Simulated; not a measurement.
Computed with an electronic-structure code, DFT PBE, scalar-relativistic, plane waves, PAW. Settings: cutoff 420 eV, Γ-centred meshes spaced at most about 0.3 Å⁻¹, and about 0.25 Å⁻¹ or finer for metals (2π included), Gaussian smearing. No spin polarisation.

Each guess is relaxed in cell and atoms at zero pressure, on a coarse mesh first where it starts far from rest and then on a converged one. The steps can't lower the symmetry of the start, but it can rise. Energies are static (0 K, no zero-point motion).

Two unrelaxed guesses for AlCl5:

A.

```xyz
6
Lattice="6.1715 0.0000 0.0000 0.0000 6.1715 0.0000 0.0000 0.0000 4.7436" Properties=species:S:1:pos:R:3 pbc="T T T"
Al    0.0000    0.0000    4.1034
Cl    1.8565    0.0000    3.7278
Cl    4.3150    0.0000    3.7278
Cl    0.0000    1.8565    3.7278
Cl    0.0000    4.3150    3.7278
Cl    3.0858    3.0858    0.4871
```

B.

```xyz
6
Lattice="3.0811 1.7789 5.6806 -3.0811 1.7789 5.6806 0.0000 -3.5578 5.6806" Properties=species:S:1:pos:R:3 pbc="T T T"
Al    0.0000    0.0000    8.5209
Cl    0.9795    1.7789    5.6806
Cl   -2.0303   -0.0412    5.6806
Cl    1.0508   -1.7377    5.6806
Cl    0.0000    0.0000    2.8221
Cl    0.0000    0.0000   14.2196
```

**Question.** Which guess leads to the lower structure, and by how much?

**Answer.** B ends lower, by 36 meV/atom. A: P4mm at 30.1 Å³/atom → P4/mmm at 53.7 Å³/atom; B: R32 at 31.1 Å³/atom → R-3m at 21.7 Å³/atom. Counting Cl atoms around Al (those within 1.25 times the shortest such distance or 1.15 times the sum of covalent radii), the end of A has Al 4 and the end of B has Al 6. The end of B holds Cl–Cl pairs (shortest 1.97 Å); in the end of A the shortest Cl–Cl distance is 3.07 Å. End of A. Conventional cell: a = 7.845 Å, c = 5.239 Å. Al is surrounded by 4 Cl at 2.17 Å, 2 Al at 5.24 Å and 16 Cl at 5.55–5.67 Å; Cl on a site of symmetry m2m is surrounded by 1 Al at 2.17 Å, 2 Cl at 3.07 Å, 1 Cl at 3.50 Å and 3 Cl at 4.29–4.35 Å; around Cl on a site of symmetry 4/mmm lie 8 Cl at 4.29 Å, 2 Cl at 5.24 Å and 4 Al at 5.55 Å (long contacts). End of B. Conventional cell: a = 6.792 Å, c = 9.792 Å. Al is surrounded by 6 Cl at 2.55 Å; Cl on a site of symmetry 2/m is surrounded by 2 Al at 2.55 Å; Cl on a site of symmetry 3m is surrounded by 1 Cl at 1.97 Å.

Ends held by symmetry can be saddle points. Neither end is the lowest form computed: that has space group P-62m (No. 189) and lies 95 meV/atom below the better end. No dispersion correction is applied, so the spacing and binding between layers, chains or molecules are poorly described (P4/mmm), and this can change margins and order among such cells. A magnetic state wasn't ruled out in cells without spin, among them R-3m, P4/mmm. Some structure types and database cells were kept out of the candidates from the start, so a known form may be missing.
